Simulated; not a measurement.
Level of theory: DFT PBE, scalar-relativistic, plane waves, PAW. Several structures of LaPt₂ from a search were relaxed, and the powder pattern of one of them was computed from 10° to 70° in 2θ (λ = 1.5406 Å).

Cu Kα1 powder pattern (kinematic, no thermal factors).
2θ (°) (relative intensity): 22.43 (24), 22.74 (4), 32.16 (100), 39.94 (71), 45.78 (16), 46.28 (23), 51.71 (1), 52.17 (26), 62.34 (39), 67.66 (24)

Task: Which structure gives it?
A. Space group P6/mmm (No. 191), hexagonal, a = 4.511 Å, c = 3.961 Å. Around La lie 12 Pt at 3.27 Å, 2 La at 3.96 Å and 6 La at 4.51 Å; Pt is surrounded by 3 Pt at 2.60 Å and 6 La at 3.27 Å.
B. Space group Fd-3m (No. 227), cubic, a = 7.862 Å. Around La lie 12 Pt at 3.26 Å and 4 La at 3.40 Å; Pt is surrounded by 6 Pt at 2.78 Å and 6 La at 3.26 Å.
C. Space group P4/nmm (No. 129), tetragonal, a = 4.221 Å, c = 7.405 Å. La is surrounded by 9 Pt at 3.02–3.18 Å and 8 La at 3.99–4.22 Å; Pt on a site of symmetry -4m2 is surrounded by 8 Pt at 2.86–2.98 Å and 4 La at 3.18 Å; Pt on a site of symmetry 4mm has 4 Pt at 2.86 Å and 5 La at 3.02–3.10 Å.

Result: A. Its strongest line, at 2θ = 32.16°, has d = λ/(2 sin θ) = 2.781 Å and is the (1 0 1) reflection of the conventional P6/mmm cell with a = 4.511 Å, c = 3.961 Å. The others have their strongest lines at 37.9° (Fd-3m); 38.7° (P4/nmm). In energy it lies 89 meV/atom above the lowest of those shown.

These are computed cells and needn't be stable.

Time and hardware: 3 of the runs behind this (PBE cell relaxation; inputs of 3 to 6 atoms) took 53 to 93 s of wall time each, on one thread of AMD EPYC 7R43 (Zen 3). Launch command: `dft run input.yaml --threads 1 --pin off --max-ram 2560MiB --backend cpu --events-out ev --progress --plain --runs-dir out`. The hosts were shared, and the program was a development build.
